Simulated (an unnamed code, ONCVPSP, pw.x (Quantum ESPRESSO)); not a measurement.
## From atom to crystal: ONCV potential for B (Z = 5)

ONCVPSP 4.0.1.1 (patched build) input, shortened (lines: element, Z, core and valence counts, functional; n l f; lmax; l rc ep ncon nbas qcut; lloc lpopt rc5 dvloc0; l nproj debl; icmod fcfact rcfact), PBE, scalar-relativistic:

```
  B 5.00    1    2        4      upf
    1    0    2.00
    2    0    2.00
    2    1    1.00
    2
    0    1.40    0.00    3    7    3.70
    1    3.00    0.00    4    8    4.00
    2    3.15    0.10    5    9    2.70
    4    5    0.95    2.00
    0    3    2.00
    1    3    3.50
    2    2    3.40
    3    5.75    1.00
```

Atomic tests: cutoffs needed: 19 Ha and 69 Ha (the cutoffs (Ha) at which the residual kinetic energy of the hardest occupied pseudo-wave falls to 1 and 0.1 mHa per electron); ghost test: no bound ghost flagged; GHOST(+) flagged for p at 195.6 eV; largest excitation error: +340 meV (all-electron minus pseudo) for 2s1 2p0, out of 4 test configurations.

Crystal test: fcc B in pw.x 7.5, no spin, 18³ k-points, Fermi–Dirac smearing 0.01 Ry, cutoffs 160/640 Ry. The reference is all-electron LAPW (unnamed code) with the same functional, mesh and smearing; V0 and B0 come from Birch–Murnaghan fits to the pressures at five volumes. Errors are pseudo minus all-electron; Δ is the rms difference of the E(V) curves that follow from these fits, minima aligned, over ±6 % about the mean V0. Mesh and smearing are coarse, so the numbers serve the comparison and aren't converged zero-temperature values; the lattice is a test structure that the element need not adopt.

| V (Å³/atom) | P all-electron (GPa) | P pseudo (GPa) |
| --- | --- | --- |
| 5.603 | 14.83 | 444.83 |
| 5.751 | 6.76 | 437.67 |
| 5.898 | -0.40 | 426.66 |
| 6.045 | -6.74 | 413.14 |
| 6.193 | -12.37 | 397.89 |

All-electron: a0 = 2.867 Å (V0 = 5.89 Å³/atom), B0 = 270.8 GPa.

Pseudopotential: converged, but broken (pressure over 100 GPa off). The pressure does not cross zero within the volumes sampled, so no fit is given. The largest radius (3.15 bohr) exceeds half the bond length (1.92 bohr), so the spheres overlap, which is one possible source of error among others. A pressure error of this size marks a broken potential; the numbers have no physical meaning.

Task: At the middle volume, how do free energy and pressure move when the wave cutoff is lowered (ecutrho kept at four times it)?

Result:

```csv
cutoff (Ry),shift of F (meV/atom),shift of P (GPa)
72,+49.5,-7.25
96,+12.1,-0.51
128,+3.8,-0.64
```

Input at the middle volume:

```
&control
  calculation='scf', prefix='x', pseudo_dir='./', outdir='./tmp', tstress=.true., disk_io='low'
/
&system
  ibrav=0, nat=1, ntyp=1, ecutwfc=160, ecutrho=640, nbnd=8,
  occupations='smearing', smearing='fd', degauss=0.01
/
&electrons
  conv_thr=1e-09, mixing_beta=0.4, electron_maxstep=70
/
ATOMIC_SPECIES
B 1.0 B.UPF
CELL_PARAMETERS angstrom
  0.00000000 1.43403007 1.43403007
  1.43403007 0.00000000 1.43403007
  1.43403007 1.43403007 0.00000000
ATOMIC_POSITIONS crystal
B 0.0000 0.0000 0.0000
K_POINTS automatic
18 18 18 0 0 0
```

```bash
pw.x < B.scf.in > B.scf.out
```

Lines of the output:

```
Message from routine setup:
     using ibrav=0 with symmetry is DISCOURAGED, use correct ibrav instead
     lattice parameter (alat)  =       3.8324  a.u.
     unit-cell volume          =      39.8017 (a.u.)^3
     number of electrons       =         3.00
     number of Kohn-Sham states=            8
     kinetic-energy cutoff     =     160.0000  Ry
     charge density cutoff     =     640.0000  Ry
     scf convergence threshold =      1.0E-09
     Exchange-correlation= PBE
     number of k points=   195  Fermi-Dirac smearing, width (Ry)=  0.0100
     iteration #  1     ecut=   160.00 Ry     beta= 0.40
     total energy              =      -4.91291509 Ry
     estimated scf accuracy    <       0.02728903 Ry
     iteration #  2     ecut=   160.00 Ry     beta= 0.40
     total energy              =      -4.91525309 Ry
     estimated scf accuracy    <       0.00959134 Ry
     iteration #  3     ecut=   160.00 Ry     beta= 0.40
     total energy              =      -4.91549388 Ry
     estimated scf accuracy    <       0.00001695 Ry
     iteration #  4     ecut=   160.00 Ry     beta= 0.40
     c_bands:  1 eigenvalues not converged
     c_bands:  1 eigenvalues not converged
     c_bands:  2 eigenvalues not converged
     c_bands:  1 eigenvalues not converged
     c_bands:  1 eigenvalues not converged
     c_bands:  1 eigenvalues not converged
     c_bands:  1 eigenvalues not converged
     c_bands:  1 eigenvalues not converged
     [... 8 repeated lines left out ...]
     total energy              =      -4.91551904 Ry
     estimated scf accuracy    <       0.00001534 Ry
     iteration #  5     ecut=   160.00 Ry     beta= 0.40
     [... 1 repeated lines left out ...]
     total energy              =      -4.91553200 Ry
     estimated scf accuracy    <       0.00006455 Ry
     iteration #  6     ecut=   160.00 Ry     beta= 0.40
     [... 1 repeated lines left out ...]
     total energy              =      -4.91554274 Ry
     estimated scf accuracy    <       0.00001057 Ry
     iteration #  7     ecut=   160.00 Ry     beta= 0.40
     [... 1 repeated lines left out ...]
     total energy              =      -4.91554298 Ry
     estimated scf accuracy    <       0.00000261 Ry
     iteration #  8     ecut=   160.00 Ry     beta= 0.40
     total energy              =      -4.91554336 Ry
     estimated scf accuracy    <       0.00000070 Ry
     iteration #  9     ecut=   160.00 Ry     beta= 0.40
     total energy              =      -4.91554339 Ry
     estimated scf accuracy    <       0.00000002 Ry
     iteration # 10     ecut=   160.00 Ry     beta= 0.40
     total energy              =      -4.91554339 Ry
     estimated scf accuracy    <          8.1E-09 Ry
     iteration # 11     ecut=   160.00 Ry     beta= 0.40
     total energy              =      -4.91554339 Ry
     estimated scf accuracy    <          7.9E-09 Ry
     iteration # 12     ecut=   160.00 Ry     beta= 0.40
     the Fermi energy is    14.6237 ev
!    total energy              =      -4.91554339 Ry
     estimated scf accuracy    <          4.3E-10 Ry
     smearing contrib. (-TS)   =      -0.00075575 Ry
     The total energy is F=E-TS. E is the sum of the following terms:
     one-electron contribution =       5.03817097 Ry
     hartree contribution      =       0.07279053 Ry
     xc contribution           =      -2.41229627 Ry
     ewald contribution        =      -7.61345288 Ry
     convergence has been achieved in  12 iterations
          total   stress  (Ry/bohr**3)                   (kbar)     P=     4266.61
```

The run at the middle volume (195 k-points, 12 iterations) took about 52 s on one core of a shared host (Neoverse-N1, 64 threads, 124 GiB, load 60).
